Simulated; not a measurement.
All numbers below come from DFT PBE, scalar-relativistic, plane waves, PAW. All cells share a 420 eV cutoff and Γ-centred k meshes spaced at most about 0.3 Å⁻¹ (about 0.25 or finer for metals, 2π included). No spin polarisation in the final relaxations.

Each of these unrelaxed guesses is relaxed in cell and atoms within its symmetry. A guess keeps its type if space group and coordination stay and the shape of the cell changes little (axis ratios within about 15 %, angles within 6°); the volume may change.

1. ZrZnN

```
CELL_PARAMETERS angstrom
2.35282 0.00000 0.00000
0.00000 2.35282 0.00000
0.00000 0.00000 7.85223
ATOMIC_POSITIONS crystal
Zr 0.50000 0.50000 0.74748
Zn 0.50000 0.50000 0.98778
N 0.50000 0.50000 0.57946
```

2. LaO2F2

```
CELL_PARAMETERS angstrom
3.78773 0.00000 0.00000
-1.89386 3.28027 0.00000
0.00000 0.00000 6.58962
ATOMIC_POSITIONS crystal
La 0.00000 0.00000 0.50000
O 0.66667 0.33333 0.22640
O 0.66667 0.33333 0.77360
F 0.00000 0.00000 0.00000
F 0.33333 0.66667 0.50000
```

3. Ba3Zn2H3

```
CELL_PARAMETERS angstrom
4.06344 0.00000 0.00000
0.00000 4.06344 0.00000
0.00000 0.00000 9.18002
ATOMIC_POSITIONS crystal
Ba 0.00000 0.00000 0.50000
Ba 0.00000 0.00000 0.00000
Ba 0.50000 0.50000 0.50000
Zn 0.50000 0.00000 0.74962
Zn 0.00000 0.50000 0.25038
H 0.00000 0.50000 0.75254
H 0.50000 0.00000 0.24746
H 0.50000 0.50000 0.00000
```

4. Al2Ga3Sb5

```
CELL_PARAMETERS angstrom
2.03216 1.17327 16.59248
-2.03216 1.17327 16.59248
0.00000 -2.34653 16.59248
ATOMIC_POSITIONS crystal
Al 0.00000 0.00000 0.00000
Al 0.80000 0.80000 0.80000
Ga 0.60000 0.60000 0.60000
Ga 0.20000 0.20000 0.20000
Ga 0.40000 0.40000 0.40000
Sb 0.65000 0.65000 0.65000
Sb 0.25000 0.25000 0.25000
Sb 0.85000 0.85000 0.85000
Sb 0.45000 0.45000 0.45000
Sb 0.05000 0.05000 0.05000
```

**Question.** Which guesses survive the relaxation?

**Answer.** Guess 4 keeps its type.

```tsv
guess	kept	start group	end group	V start (Å³/atom)	V end	b/a and c/a, end over start	nearest neighbours start	nearest neighbours end
1	no	P4mm	P4mm	14.5	23.1	1.00, 0.61	N 1, Zn 1, Zr 1	N 2, Zn 1, Zr 1
2	no	P-6m2	P-6m2	16.4	16.0	1.00, 0.61	F 3/6, La 3, O 10	F 2/9, La 11, O 1
3	no	P-4m2	P-4m2	18.9	30.4	1.00, 0.73	Ba 12, H 12, Zn 12	Ba 4/8, H 1/8, Zn 1
4	yes	R3m	R3m	23.7	30.1	1.00, 1.00	Al 4, Ga 4, Sb 4	Al 4, Ga 4, Sb 4
```

Neighbours count within 15 % of an atom's shortest distance; end groups are read at 0.02 Å (0.05 Å in metals).

Spin–orbit coupling, which can matter for Sb, is left out. In LaO2F2 P-6m2 an odd number of electrons in the primitive cell allows no gap without spin; a larger cell or a magnetic state could open one. H stands nearly free of neighbours here, and without spin polarisation the energy of such atoms comes out too high. A magnetic state wasn't ruled out in cells without spin, among them LaO2F2 P-6m2, Ba3Zn2H3 P-4m2. Cells relaxed within their symmetry can be saddle points.

In counts of neighbours, a slash parts the counts of unlike sites.

Timing: 4 of the runs behind this (PBE cell relaxation; inputs of 3 to 10 atoms) took 1.9 to 6.1 min of wall time each, on 1 to 4 threads of various AMD EPYC, Arm Neoverse and Intel Xeon processors. Launch command of the longest: `dft run input.yaml --threads 4 --pin off --max-ram 8192MiB --backend cpu --events-out ev --progress --plain --runs-dir out`. The hosts were shared, so the times are rough. The program was a development build.
